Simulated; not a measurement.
# Cs and O on Ti(0001), ontop start, 2x2 cell: work function, bands and core levels

Aim: how the adsorbate changes the work function, the valence spectrum and the core levels in Cs and O on Ti(0001), ontop start, 2x2 cell. Spin–orbit coupling is left out of the bands throughout.

Method: DFT, PBE, plane-wave PAW, default files, scalar-relativistic.

**1. The structure**

The cell holds 4 atoms: 4 Ti. Its edges and angles: a = 2.940 Å, b = 2.940 Å, c = 21.975 Å, α = 90.0°, β = 90.0°, γ = 60.0°. It derives from Ti. Vacuum lies along c.

**2. The clean face**

The clean face is the reference for what the added atoms change.

Contents of input.yaml:

```yaml
crystal:
  lattice:
    - [2.94, 0.0, 0.0]
    - [1.47, 2.5461146871, 0.0]
    - [0.0, 0.0, 21.975]
  atoms:
    - { symbol: Ti, position: [0.0, 0.0, 0.658703072] }
    - { symbol: Ti, position: [0.666666667, 0.666666667, 0.552901024] }
    - { symbol: Ti, position: [0.0, 0.0, 0.447098976] }
    - { symbol: Ti, position: [0.666666667, 0.666666667, 0.341296928] }
kpoints:
  mp_grid: { grid: [18, 18, 1] }
scf:
  occupations: { method: fermi_dirac, width: 0.05 }
  n_extra_bands: 12
hamiltonian:
  xc: pbe
  pseudopotentials: { kind: paw }
output:
  forces: true
  write_potential: true
  volumetric_format: []
  dos:
    projected: true
    de: 0.05
    e_range: [-30, 12]
    method: { smearing: { sigma: 0.1, scheme: gaussian } }
efield:
  axis: 3
  dipole_correction: true
relax:
  f_tol: 0.03
  max_steps: 50
  constraints: [{ sites: [2, 3] }]
```

Started as:

```
> dft run input.yaml --threads 8 --pin off --max-ram 20480MiB --backend cpu --events-out ev --progress --plain --runs-dir out
```

Numbers of over 12 decimals in the logs are rounded to 6 here.

Output:

```text
scf.n_extra_bands = 12 over 24 filled bands (N_el = 48.0): the run solves 36 bands
Engine: dft, aarch64-unknown-linux-gnu
Pseudopotentials: kind: paw
Pseudopotential: Ti, paw, valence charge 12, recommended cutoff 420 eV (normal), Ti.paw
Functional definition: PBE
  parameter kappa = 0.804
  parameter beta = 0.066725
  exchange = pbe_x(kappa = kappa, mu = beta*pi^2/3)
  correlation = pbe_c(beta = beta)
Crystal: 4 atoms, lattice volume = 164.496 Å³
Basis set: ecut = 420 eV, 3169 PW (Γ), exchange–correlation on 40×40×300 points (8 copies of the dense FFT grid, shifted against one another)
Bands: 36, of which v1, the nominal top of the filled ones, is band 24 counted from 1 (23 counted from 0)
Symmetry: 6 space group operations
k-points: 37 of 324 (time reversal used)
Non-local potential: Ti, projectors of the file, l = 0: 3, l = 1: 2, l = 2: 3, l = 3: 1
PAW form: soft (Blöchl's): semilocal exchange-correlation on the pseudo side does not see the compensation charge
PAW one-centre angular grid: Ti, 590 points (default); XC on 64 Gauss nodes
Initial density: superposition of atomic densities (neutral atoms: chi_scale 0, normalization atom), corrected by the library's trained network
Initial wavefunctions: pseudopotential atomic-orbital guess
Functional: x = pbe(κ = 0.804, μ = 0.219515), c = pbe(β = 0.066725)
SCF iter   1: F=—  HF=-9996.753415 eV  |F-HF|=—  |Δ(HF+E_count)|=         —  Δρ=7.39e-3  dr2=4.71e-1  ethr=1.77e-3  p=0.000 e·Å  D=1.28e-13 V/Å  ΔV_dip=-0.00 eV  dr2_dipole=6.08e-8  V_vac-E_F(+/−)=4.13/4.13 eV  ⟨swp⟩=6.5  Hψ=5694  notcnv=0  defer=11
efield: sawtooth ramp at fractional position 0.9500 (placed from the atoms, in the widest stretch of the axis that holds none; the zero of the levels goes with the place), width 0.1000; the density the first Hamiltonian is built on has a dipole p = 0.000 e·Å; the dipole correction subtracts the counter field D = 1.28e-13 V/Å, which shifts the + side's vacuum level by -0.00 eV against the − side's; the planar-averaged density in the ramp window peaks in size at 1.7e-4 e/Å³
preconditioner: auto → LDOS  [metal: Δε(μ)=0.007 eV  Ē_g=3.047 eV  σ=0.050 eV  W_gap=0.03  n_scr=14 (ndim 8)  ℏωp=11.6 eV  f_vac=0.495  D(μ)=8.64/eV (n_scr^D=98)  β→1.0]
SCF iter   2: F=—  HF=-9996.743258 eV  |F-HF|=—  |Δ(HF+E_count)|=   1.02e-2  Δρ=2.68e-3  dr2=3.00e-2  ethr=9.82e-4  p=-0.000 e·Å  D=-4.58e-5 V/Å  ΔV_dip=0.00 eV  dr2_dipole=7.87e-6  V_vac-E_F(+/−)=4.40/4.40 eV  ⟨swp⟩=2.0  Hψ=1845  notcnv=0  defer=31
SCF iter   3: F=—  HF=-9996.742977 eV  |F-HF|=—  |Δ(HF+E_count)|=   2.81e-4  Δρ=9.14e-4  dr2=3.90e-3  ethr=6.25e-5  p=-0.000 e·Å  D=-7.91e-6 V/Å  ΔV_dip=0.00 eV  dr2_dipole=1.12e-5  V_vac-E_F(+/−)=4.40/4.40 eV  ⟨swp⟩=2.1  Hψ=1927  notcnv=0  defer=52
SCF iter   4: F=—  HF=-9996.742847 eV  |F-HF|=—  |Δ(HF+E_count)|=   1.30e-4  Δρ=2.48e-4  dr2=1.25e-4  ethr=8.13e-6  p=-0.000 e·Å  D=-2.11e-5 V/Å  ΔV_dip=0.00 eV  dr2_dipole=7.83e-9  V_vac-E_F(+/−)=4.43/4.43 eV  ⟨swp⟩=2.0  Hψ=1555  notcnv=0  defer=48
SCF iter   5: F=—  HF=-9996.742906 eV  |F-HF|=—  |Δ(HF+E_count)|=   5.91e-5  Δρ=1.31e-4  dr2=5.36e-5  ethr=2.60e-7  p=0.000 e·Å  D=1.00e-5 V/Å  ΔV_dip=-0.00 eV  dr2_dipole=4.12e-7  V_vac-E_F(+/−)=4.45/4.45 eV  ⟨swp⟩=3.2  Hψ=2343  notcnv=0  defer=48
SCF iter   6: F=-9996.742905 eV  HF=-9996.742913 eV  |F-HF|=8.31e-6  |Δ(HF+E_count)|=   7.38e-6  Δρ=4.91e-5  dr2=1.25e-5  ethr=4.69e-8  p=0.000 e·Å  D=3.31e-6 V/Å  ΔV_dip=-0.00 eV  dr2_dipole=3.26e-8  V_vac-E_F(+/−)=4.46/4.46 eV  ⟨swp⟩=12.7  Hψ=9952  notcnv=0
SCF 1 converged in 6 iterations: F = -9996.742905 eV  dr2 = 1.25e-5
  greatest PAW one-centre occupation: 0.999 electrons in one spin orbital (limit 2), on the Ti atom at site 1 (counted from 0), in its partial waves of l = 0
relax step   1: F+E_penalty+E_count = -9996.74290489 eV  Δ(F+E_penalty+E_count) = +0.000e0 eV  max|allowed force component| = 7.012e-1 eV/Å  Δτ_max = 0.0000 Å  (6 SCF iters, dr2 threshold 2.25e-5 eV, accepted)
Initial density: handed on by an earlier stage of this run
Initial wavefunctions: those handed on with the density
SCF iter   1: F=—  HF=-9996.941472 eV  |F-HF|=—  |Δ(HF+E_count)|=         —  Δρ=1.61e-2  dr2=4.30e0  ethr=3.10e-3  p=0.000 e·Å  D=3.56e-6 V/Å  ΔV_dip=-0.00 eV  dr2_dipole=9.71e-1  V_vac-E_F(+/−)=4.48/4.48 eV  ⟨swp⟩=4.5  Hψ=3710  notcnv=0  defer=2
efield: sawtooth ramp at fractional position 0.9500 (handed on by an earlier solve), width 0.1000; the density the first Hamiltonian is built on has a dipole p = 0.000 e·Å; the dipole correction subtracts the counter field D = 3.56e-6 V/Å, which shifts the + side's vacuum level by -0.00 eV against the − side's; the planar-averaged density in the ramp window peaks in size at 1.4e-5 e/Å³
preconditioner: auto → LDOS  [metal: Δε(μ)=0.006 eV  Ē_g=3.138 eV  σ=0.050 eV  W_gap=0.03  n_scr=14 (ndim 8)  ℏωp=11.6 eV  f_vac=0.503  D(μ)=7.29/eV (n_scr^D=72)  β→1.0]
SCF iter   2: F=—  HF=-9996.822133 eV  |F-HF|=—  |Δ(HF+E_count)|=   1.19e-1  Δρ=8.09e-3  dr2=4.53e-1  ethr=3.10e-3  p=0.013 e·Å  D=1.38e-2 V/Å  ΔV_dip=-0.30 eV  dr2_dipole=5.73e-3  V_vac-E_F(+/−)=4.17/4.47 eV  ⟨swp⟩=2.0  Hψ=2274  notcnv=0  defer=43
SCF iter   3: F=—  HF=-9996.785849 eV  |F-HF|=—  |Δ(HF+E_count)|=   3.63e-2  Δρ=2.53e-3  dr2=6.08e-2  ethr=9.43e-4  p=0.006 e·Å  D=7.08e-3 V/Å  ΔV_dip=-0.16 eV  dr2_dipole=1.10e-2  V_vac-E_F(+/−)=4.33/4.48 eV  ⟨swp⟩=2.1  Hψ=1999  notcnv=0  defer=43
SCF iter   4: F=—  HF=-9996.781000 eV  |F-HF|=—  |Δ(HF+E_count)|=   4.85e-3  Δρ=8.99e-4  dr2=1.02e-2  ethr=1.27e-4  p=0.007 e·Å  D=7.43e-3 V/Å  ΔV_dip=-0.16 eV  dr2_dipole=3.84e-3  V_vac-E_F(+/−)=4.32/4.49 eV  ⟨swp⟩=2.1  Hψ=1990  notcnv=0  defer=43
SCF iter   5: F=—  HF=-9996.780998 eV  |F-HF|=—  |Δ(HF+E_count)|=   1.45e-6  Δρ=1.95e-4  dr2=1.81e-4  ethr=2.13e-5  p=0.007 e·Å  D=7.32e-3 V/Å  ΔV_dip=-0.16 eV  dr2_dipole=5.31e-5  V_vac-E_F(+/−)=4.33/4.49 eV  ⟨swp⟩=1.1  Hψ=1335  notcnv=0  defer=43
SCF iter   6: F=—  HF=-9996.781011 eV  |F-HF|=—  |Δ(HF+E_count)|=   1.26e-5  Δρ=7.77e-5  dr2=3.08e-5  ethr=3.76e-7  p=0.006 e·Å  D=7.14e-3 V/Å  ΔV_dip=-0.16 eV  dr2_dipole=6.00e-6  V_vac-E_F(+/−)=4.33/4.49 eV  ⟨swp⟩=2.0  Hψ=1610  notcnv=0  defer=43
SCF iter   7: F=-9996.781017 eV  HF=-9996.781017 eV  |F-HF|=1.08e-7  |Δ(HF+E_count)|=   6.52e-6  Δρ=2.86e-5  dr2=2.25e-6  ethr=6.40e-8  p=0.006 e·Å  D=7.01e-3 V/Å  ΔV_dip=-0.15 eV  dr2_dipole=4.69e-7  V_vac-E_F(+/−)=4.34/4.49 eV  ⟨swp⟩=14.6  Hψ=10047  notcnv=0
SCF 2 converged in 7 iterations: F = -9996.781017 eV  dr2 = 2.25e-6
  greatest PAW one-centre occupation: 0.999 electrons in one spin orbital (limit 2), on the Ti atom at site 2 (counted from 0), in its partial waves of l = 0
relax step   2: F+E_penalty+E_count = -9996.78101737 eV  Δ(F+E_penalty+E_count) = -3.811e-2 eV  max|allowed force component| = 4.815e-1 eV/Å  Δτ_max = 0.1362 Å  (7 SCF iters, dr2 threshold 3.07e-5 eV, accepted)
iter 1 solved again at ethr=1.00e-3 eV; its pass at ethr=3.10e-3 eV (dr2=4.80e-1 eV) is discarded
SCF iter   1: F=—  HF=-9996.820020 eV  |F-HF|=—  |Δ(HF+E_count)|=         —  Δρ=5.96e-3  dr2=3.96e-1  ethr=1.00e-3  p=0.006 e·Å  D=7.01e-3 V/Å  ΔV_dip=-0.15 eV  dr2_dipole=6.13e-3  V_vac-E_F(+/−)=4.33/4.48 eV  ⟨swp⟩=1.0  Hψ=4421  notcnv=0  defer=38
efield: sawtooth ramp at fractional position 0.9500 (handed on by an earlier solve), width 0.1000; the density the first Hamiltonian is built on has a dipole p = 0.006 e·Å; the dipole correction subtracts the counter field D = 7.01e-3 V/Å, which shifts the + side's vacuum level by -0.15 eV against the − side's; the planar-averaged density in the ramp window peaks in size at 1.4e-5 e/Å³
preconditioner: auto → LDOS  [metal: Δε(μ)=0.017 eV  Ē_g=3.079 eV  σ=0.050 eV  W_gap=0.09  n_scr=14 (ndim 8)  ℏωp=11.6 eV  f_vac=0.498  D(μ)=8.29/eV (n_scr^D=98)  β→1.0]
SCF iter   2: F=—  HF=-9996.802402 eV  |F-HF|=—  |Δ(HF+E_count)|=   1.76e-2  Δρ=3.08e-3  dr2=6.95e-2  ethr=8.25e-4  p=0.002 e·Å  D=2.10e-3 V/Å  ΔV_dip=-0.05 eV  dr2_dipole=2.28e-4  V_vac-E_F(+/−)=4.45/4.50 eV  ⟨swp⟩=2.1  Hψ=1820  notcnv=0  defer=38
SCF iter   3: F=—  HF=-9996.799611 eV  |F-HF|=—  |Δ(HF+E_count)|=   2.79e-3  Δρ=8.66e-4  dr2=5.60e-3  ethr=1.45e-4  p=0.004 e·Å  D=3.96e-3 V/Å  ΔV_dip=-0.09 eV  dr2_dipole=5.02e-5  V_vac-E_F(+/−)=4.40/4.49 eV  ⟨swp⟩=2.0  Hψ=1965  notcnv=0  defer=41
SCF iter   4: F=—  HF=-9996.799240 eV  |F-HF|=—  |Δ(HF+E_count)|=   3.71e-4  Δρ=2.70e-4  dr2=2.30e-4  ethr=1.17e-5  p=0.003 e·Å  D=3.58e-3 V/Å  ΔV_dip=-0.08 eV  dr2_dipole=6.97e-7  V_vac-E_F(+/−)=4.41/4.49 eV  ⟨swp⟩=2.0  Hψ=1606  notcnv=0  defer=43
SCF iter   5: F=-9996.799253 eV  HF=-9996.799252 eV  |F-HF|=8.52e-7  |Δ(HF+E_count)|=   1.22e-5  Δρ=7.43e-5  dr2=1.18e-5  ethr=3.02e-8  p=0.003 e·Å  D=3.50e-3 V/Å  ΔV_dip=-0.08 eV  dr2_dipole=8.53e-7  V_vac-E_F(+/−)=4.41/4.49 eV  ⟨swp⟩=13.4  Hψ=11227  notcnv=0
SCF 3 converged in 5 iterations: F = -9996.799253 eV  dr2 = 1.18e-5
relax step   3: F+E_penalty+E_count = -9996.79925278 eV  Δ(F+E_penalty+E_count) = -1.824e-2 eV  max|allowed force component| = 8.403e-3 eV/Å  Δτ_max = 0.0668 Å  (5 SCF iters, dr2 threshold 1.45e-5 eV, accepted)
[...]
relax step   4: F+E_penalty+E_count = -9996.79926024 eV  Δ(F+E_penalty+E_count) = -7.453e-6 eV  max|allowed force component| = 6.557e-3 eV/Å  Δτ_max = 0.0000 Å  (5 SCF iters, accepted)
SCF iter   1: F=—  HF=-9996.799565 eV  |F-HF|=—  |Δ(HF+E_count)|=         —  Δρ=1.06e-3  dr2=2.18e-2  ethr=1.32e-4  p=0.003 e·Å  D=3.56e-3 V/Å  ΔV_dip=-0.08 eV  dr2_dipole=5.05e-3  V_vac-E_F(+/−)=4.41/4.48 eV  ⟨swp⟩=2.0  Hψ=2252  notcnv=0  defer=9
efield: sawtooth ramp at fractional position 0.9500 (handed on by an earlier solve), width 0.1000; the density the first Hamiltonian is built on has a dipole p = 0.003 e·Å; the dipole correction subtracts the counter field D = 3.56e-3 V/Å, which shifts the + side's vacuum level by -0.08 eV against the − side's; the planar-averaged density in the ramp window peaks in size at 1.4e-5 e/Å³
preconditioner: auto → LDOS  [metal: Δε(μ)=0.007 eV  Ē_g=3.087 eV  σ=0.050 eV  W_gap=0.04  n_scr=14 (ndim 8)  ℏωp=11.6 eV  f_vac=0.498  D(μ)=8.12/eV (n_scr^D=86)  β→1.0]
SCF iter   2: F=—  HF=-9996.799266 eV  |F-HF|=—  |Δ(HF+E_count)|=   2.98e-4  Δρ=3.37e-4  dr2=7.20e-4  ethr=4.54e-5  p=0.004 e·Å  D=3.91e-3 V/Å  ΔV_dip=-0.09 eV  dr2_dipole=1.98e-5  V_vac-E_F(+/−)=4.40/4.48 eV  ⟨swp⟩=1.0  Hψ=1628  notcnv=0  defer=9
SCF iter   3: F=—  HF=-9996.799265 eV  |F-HF|=—  |Δ(HF+E_count)|=   1.76e-6  Δρ=1.31e-4  dr2=1.15e-4  ethr=1.50e-6  p=0.003 e·Å  D=3.72e-3 V/Å  ΔV_dip=-0.08 eV  dr2_dipole=1.20e-5  V_vac-E_F(+/−)=4.40/4.48 eV  ⟨swp⟩=1.4  Hψ=1306  notcnv=0  defer=9
SCF iter   4: F=—  HF=-9996.799256 eV  |F-HF|=—  |Δ(HF+E_count)|=   8.39e-6  Δρ=1.56e-5  dr2=1.77e-6  ethr=2.39e-7  p=0.003 e·Å  D=3.68e-3 V/Å  ΔV_dip=-0.08 eV  dr2_dipole=2.07e-7  V_vac-E_F(+/−)=4.40/4.48 eV  ⟨swp⟩=2.0  Hψ=1463  notcnv=0  defer=9
SCF iter   5: F=—  HF=-9996.799270 eV  |F-HF|=—  |Δ(HF+E_count)|=   1.38e-5  Δρ=9.76e-6  dr2=8.44e-7  ethr=2.08e-10  p=0.003 e·Å  D=3.64e-3 V/Å  ΔV_dip=-0.08 eV  dr2_dipole=2.13e-7  V_vac-E_F(+/−)=4.40/4.48 eV  ⟨swp⟩=11.9  Hψ=8592  notcnv=0
SCF iter   6: F=-9996.799270 eV  HF=-9996.799270 eV  |F-HF|=7.52e-9  |Δ(HF+E_count)|=   1.40e-8  Δρ=2.67e-6  dr2=2.35e-8  ethr=2.08e-10  p=0.003 e·Å  D=3.61e-3 V/Å  ΔV_dip=-0.08 eV  dr2_dipole=5.55e-9  V_vac-E_F(+/−)=4.41/4.48 eV  ⟨swp⟩=8.6  Hψ=7913  notcnv=0
SCF 5 converged in 6 iterations: F = -9996.799270 eV  dr2 = 2.35e-8
relax step   5: F+E_penalty+E_count = -9996.79927011 eV  Δ(F+E_penalty+E_count) = -9.870e-6 eV  max|allowed force component| = 5.147e-3 eV/Å  Δτ_max = 0.0064 Å  (6 SCF iters, accepted)
NSCF: frozen V_eff on 37 k-points
the band table was solved once a step of the walk had ended and its energy, with any forces and stress, was formed, with the checks that follow a solve (6392 applications of the Hamiltonian). They found nothing against the state; the energy, forces and stress were not computed again (output.eigenvalues in the input reference)
WARN: The output density's exchange-correlation potential varies sharply where the density is thin. Do not read a vacuum level from v_tot or v_xc, or from such a field of the output density. On a cell that repeats whose density bears no net charge and no dipole along the vacuum's axis use v_es (v_loc + v_h of the components); under efield.dipole_correction with no amplitude use v_es + v_field, which holds any externa [...]
SCF converged after 6 iterations
Free energy (F): -9996.799270 eV
Harris-Foulkes:  -9996.799270 eV  (|F-HF|=7.52e-9)
Internal energy: -9996.733023 eV  (E = F + TS)
E sigma→0 (E₀):  -9996.766147 eV
Entropy (-TS):   -0.066247 eV (-16.562 meV/atom)
Fermi energy:    3.239086 eV
Dipole field:    D = 0.003495 V/Å  (p = 0.003178 e·Å, saw-weighted, corrected)
Work function:   Φ+ = 4.4068 eV   Φ− = 4.4836 eV
Levels:          The Fermi level and band energies are counted from a zero that moves with the ramp; work functions are not
--- Per-component energies (eV) ---
  E_band       = -1115.332014
  E_kinetic    = 1086.479503
  E_local      = -38554.866257  (includes V_loc(G=0)·N_el)
  E_nonlocal   = 34.203733
  E_hartree    = 18743.724081
  E_xc         = -387.284996
  E_vxc        = -484.237308  (∫ρ·V_xc dr)
  E_paw        = -4190.839467  (= ΣΔE_a)
  E_vpaw       = -684.380514  (= ΣTr[D̂ρ^β])
  E_aug_tail   = 0.000476  (compensation charges beyond the density's cutoff)
  E_efield     = 0.000006  (sawtooth field / dipole correction)
  E_vefield    = -0.000485  (∫n·V_field dr)
  E_ewald      = 13271.849899
  E_smearing   = -0.066247  (= −TS)
  E_closure    = -0.000000  (closes the sum)
  Σ components = -9996.799270   (vs F -9996.799270, Δ=0.00e0)
--- Forces (eV/Å), atoms counted from 1 ---
  atom   1  Ti     0.00000000     0.00000000     0.00145703
  atom   2  Ti    -0.00000000     0.00000000     0.00514699
  atom   3  Ti     0.00000000     0.00000000    -0.61537145
  atom   4  Ti    -0.00000000     0.00000000     0.60872941
  max |Σ_I F_I| component: 3.80e-5 eV/Å
--- Band table (eV; the first three rows and the last of 37) ---
  k-point 0: bands = [... 20 lower, 2.9799, 3.2280, 3.6801, 3.7355, 3.8833, 3.8833, 3.9562, 3.9562, ... 8 higher]
  k-point 1: bands = [... 20 lower, 2.9535, 3.2194, 3.5882, 3.6563, 3.8493, 3.9308, 3.9316, 4.0074, ... 8 higher]
  k-point 2: bands = [... 20 lower, 2.8570, 3.1426, 3.3605, 3.5544, 3.6995, 3.8114, 4.0037, 4.0618, ... 8 higher]
  k-point 36: bands = [... 20 lower, 2.0654, 2.4456, 2.5173, 3.1842, 3.1915, 3.3226, 3.3631, 3.5119, ... 8 higher]
--- Relaxed structure (5 steps of the walk, 5 accepted, 0 SCFs on fresh bases) ---
  F+E_penalty+E_count = -9996.79927011 eV   max|allowed force component| = 5.147e-3 eV/Å
  atoms:
    - { symbol: Ti, position: [0, 0, 0.655254] }
    - { symbol: Ti, position: [0.666667, 0.666667, 0.556889] }
    - { symbol: Ti, position: [0.0, 0.0, 0.447098976] }
    - { symbol: Ti, position: [0.666667, 0.666667, 0.341297] }
```

Run time: 13 s. Hardware: 8 threads of Arm Neoverse V1, shared host; peak memory 0.71 GiB; 97 s of CPU time.

Relaxation path:

```
step  energy less that of the first step (eV)  largest force component (eV/Å)
   1                                   0.0000                          0.7012
   2                                  -0.0381                          0.4815
   3                                  -0.0563                          0.0084
   4                                  -0.0564                          0.0066
   5                                  -0.0564                          0.0051
```

The run keeps the 6 symmetry operations that it works with, so distortions that break them were not tested.

The atoms that moved most (Å):

```
atom     dx     dy      dz  length
 Ti2  0.000  0.000   0.088   0.088
 Ti1  0.000  0.000  -0.076   0.076
```

The relaxed structure:

```cif
data_structure
_symmetry_space_group_name_H-M 'P 1'
_symmetry_Int_Tables_number 1
_cell_length_a 2.9400
_cell_length_b 2.9400
_cell_length_c 21.9750
_cell_angle_alpha 90.000
_cell_angle_beta 90.000
_cell_angle_gamma 60.000
_cell_volume 164.50
loop_
_atom_site_label
_atom_site_type_symbol
_atom_site_fract_x
_atom_site_fract_y
_atom_site_fract_z
_atom_site_occupancy
Ti1 Ti 0.00000 0.00000 0.65525 1
Ti2 Ti 0.66667 0.66667 0.55689 1
Ti3 Ti 0.00000 0.00000 0.44710 1
Ti4 Ti 0.66667 0.66667 0.34130 1
```

This step gave:

| Property | Result |
| --- | --- |
| free energy | -9996.7993 eV |
| energy at zero smearing | -9996.7661 eV |
| smearing term TS | 0.06625 eV |
| Fermi energy | 3.239 eV |
| symmetry operations | 6 |
| zero of energy | Fermi level |
| share of occupied states in no projected shell | 0.0327 of the occupied states in the window |
| DOS at the Fermi level | 8.185 states/eV/cell |
| work function, upper face | 4.405 eV |
| work function, lower face | 4.484 eV |

The DOS has structure finer than the step of the table below, so its rows give means over 0.5 eV, whole bins alone (the curve runs from -7.47 to 1.93 eV). Peaks (eV: height): total -1.68: 5.19, -0.78: 9.94, 0.82: 11.3; Ti 3d -1.68: 4.40, -0.78: 8.59, 0.82: 10.4, 1.23: 8.98; Ti 4s -4.28: 0.864, -3.08: 1.14, -2.58: 1.54, -2.27: 1.28; Ti 4p* -0.78: 0.538, 0.33: 0.686, 1.12: 0.568, 1.43: 0.414.

* holds the states left over by the projection beside any projected weight of its own. DOS against E, zero at the Fermi level; means over each step; values in states/eV/cell:

```
E (eV)   total    Ti 3d   Ti 4s   Ti 4p*
  -6.5       0        0       0        0
  -6.0  0.0242   5.5e-5  0.0239   2.5e-4
  -5.5   0.247  0.00113   0.242  0.00348
  -5.0   0.341  0.00626   0.328  0.00722
  -4.5   0.595   0.0243   0.556   0.0153
  -4.0   0.679   0.0523   0.607   0.0202
  -3.5   0.988    0.162   0.796   0.0302
  -3.0    1.42    0.414   0.961   0.0429
  -2.5    3.01     1.70    1.23   0.0745
  -2.0    4.67     3.54    1.01    0.127
  -1.5    4.37     3.83   0.401    0.140
  -1.0    6.42     5.78   0.355    0.291
  -0.5    5.68     4.89   0.485    0.304
   0.0    7.60     6.52   0.541    0.546
   0.5    8.76     7.83   0.351    0.578
   1.0    9.71     8.84   0.348    0.517
   1.5    5.17     4.70   0.167    0.305
```

This run's widths, added to any smearing of the DOS itself: Gaussian 0.3 eV, Lorentzian 0.2 eV. Table of intensity by binding energy, zero at the Fermi level; values in % of the maximum within 13 eV:

```
binding energy (eV)  21.2 eV  150 eV  1486.7 eV  5414.7 eV  9251.7 eV
               -1.0     2.07    2.08       2.32       1.69       1.55
               -0.5     5.41    5.45       5.87       3.98       3.58
                0.0     47.8    48.1       50.7       32.5       28.9
                0.5     78.0    78.3       80.9       49.6       43.8
                1.0     90.3    90.7       86.7       44.4       37.4
                1.5     64.6    64.9       68.9       46.5       42.1
                2.0     58.3    59.1       83.9       87.6       84.9
                2.5     31.3    32.2       70.4       99.8       99.6
                3.0     11.0    11.7       47.7       82.6       83.8
                3.5     5.06    5.65       36.0       67.0       68.3
                4.0     2.47    2.90       26.1       50.5       51.6
                4.5     1.55    1.93       22.6       44.5       45.5
                5.0    0.911    1.15       14.3       28.3       28.9
                5.5    0.615   0.788       10.3       20.5       20.9
                6.0    0.359   0.401       2.60       4.87       4.96
                6.5    0.263   0.276      0.899       1.47       1.49
                7.0    0.213   0.221      0.587      0.900      0.904
```

[end of part 1 of 5]

[Logs are printed without paths, hosts, clocks, repeated set-up lines and the standing remarks that a program may print on its own settings, such as how far it seeks lower states.]

[Hosts, paths, dates, database ids (printed as entryN), source tags and the programs' standing remarks are cut or masked in the printed files.]

[Maps of the electrostatic potential energy from the program leave out the sawtooth potential of an applied field or a dipole correction, so their vacuum need not be flat; work functions include it.]
